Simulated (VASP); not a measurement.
Crystal: ZnP.

```
CELL_PARAMETERS angstrom
3.41939 0.00000 0.00000
0.00000 3.41939 0.00000
0.00000 0.00000 3.41939
ATOMIC_POSITIONS crystal
Zn 0.00000 0.00000 0.00000
P 0.50000 0.50000 0.50000
```

The cell was built by a generator and needn't be a form met in nature.

Base run:

| Quantity | Value |
| --- | --- |
| Program | VASP 6.6.1 |
| Functional | PBEsol |
| Potentials or basis | VASP PAW PBE potentials, release 64 (Zn, P) |
| Cutoff | 520 eV |
| k mesh | 8 × 8 × 8 |
| Occupations | fermi-dirac, width 0.05 eV |
| Spin | no spin polarisation |

Its results: pressure -14.8 GPa.

Question: The run is repeated on the same cell with these changes: functional from PBEsol to PW91. What comes out?

Answer: Pressure -11.6 GPa.

PW91 binds less tightly than PBEsol, so the same cell stands under more pressure.

Caveats: the PAW data sets were made with another functional, which shifts forces and pressure a little.

Wall time of the runs with 2 atoms in the input: PW91 band structure, 24 s; PBEsol band structure, 26 s. They ran on one MPI rank of Intel Xeon Platinum 8488C (Sapphire Rapids). Launch command: `mpirun -np 1 vasp_std > vasp.out`. This isn't a like-for-like benchmark. The hosts were shared with other jobs.
